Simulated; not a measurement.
An ordered 8-atom cell of YAl3N4 on the wurtzite lattice, 8 atoms and 40 valence electrons in a cell of about 97 Å³, was run 8 times in a PAW code, each time on 4 threads of Arm Neoverse V1, with other jobs on the host.

```csv
run,k mesh,irreducible k,cutoff (eV),plane waves,bands,SCF iterations,wall time,peak host memory (GiB)
"relaxation, PBE",4×8×4,50,420,1937,28,61,?,?
"relaxation, r2SCAN",4×8×4,50,500,2451,28,33,?,?
"bands, PBE",6×8×4,70,420,1889,26,7,9.2 s,0.5
"single point, r2SCAN",6×8×4,70,500,2451,26,8,14 s,0.61
"single point, HSE06",4×4×4,30,420,1889,26,16,?,?
"single point, PBE+SOC",6×8×4,70,420,1889,52,10,45 s,1.1
"field response, r2SCAN",4×6×4,52,500,2451,28,14,2.2 min,1.5
"single point, PBE0",4×4×4,30,420,1889,26,16,?,?
```

Q: Estimate the missing times and memories.

A:

| run | wall time | peak host memory (GiB) |
| --- | --- | --- |
| single point, HSE06 | 96 s | 2.3 |
| relaxation, r2SCAN | 39 s | 0.6 |
| relaxation, PBE | 35 s | 0.46 |
| single point, PBE0 | 2 min | 2.3 |

Only the levels marked +SOC include spin-orbit coupling.
